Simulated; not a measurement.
Method: DFT PBE, scalar-relativistic, plane waves, PAW. Settings: cutoff 420 eV, Γ-centred meshes spaced at most about 0.3 Å⁻¹, and about 0.25 Å⁻¹ or finer for metals (2π included), Gaussian smearing. No spin polarisation in the final relaxations.

All energies are static (0 K, no zero-point motion).

Compare these two cells of SbTeS, each relaxed at this level.

A. Space group P3m1 (No. 156), trigonal, a = 3.942 Å, c = 6.550 Å. Sb has 3 S at 2.74 Å and 3 Te at 2.96 Å; Te has 3 Sb at 2.96 Å; around S lie 3 Sb at 2.74 Å.

B. Space group P-6m2 (No. 187), hexagonal, a = 3.869 Å, c = 12.338 Å. Sb on its first site is surrounded by 6 S at 2.80 Å; Sb on its second site is surrounded by 6 Te at 3.08 Å and 6 Sb at 3.87 Å; Te is surrounded by 3 Sb at 3.08 Å and 3 S at 3.25 Å; around S lie 3 Sb at 2.80 Å and 3 Te at 3.25 Å.

**Question.** Which form is favoured at zero pressure, and by what margin per atom?

**Answer.** A is lower, by 124 meV/atom. A has space group P3m1 (No. 156), 29.4 Å³/atom and no gap on its mesh; B has space group P-6m2 (No. 187), 26.7 Å³/atom and no gap. The shortest distance is 2.74 Å (Sb–S) in A and 2.80 Å (Sb–S) in B. Both come from invented guesses.

Weakly bound directions are ill-defined at this level, which has no dispersion term (P3m1), and this can change margins and order among such cells. These runs have no spin–orbit coupling, which can matter for Sb and Te. In P3m1 an odd number of electrons in the primitive cell allows no gap without spin; a larger cell or a magnetic state could open one. A magnetic state wasn't ruled out in cells without spin, among them P3m1. Cells relaxed within their symmetry can be saddle points.

Timing: of two of the runs behind this (PBE cell relaxation; inputs of 3 to 6 atoms), the shorter took 49 s of wall time and the longer 2.6 min, on one thread of Intel Xeon Platinum 8375C (Ice Lake). Launch command: `dft run input.yaml --threads 1 --pin off --max-ram 2560MiB --backend cpu --events-out ev --progress --plain --runs-dir out`. The hosts were shared with other jobs. The program was a development build.
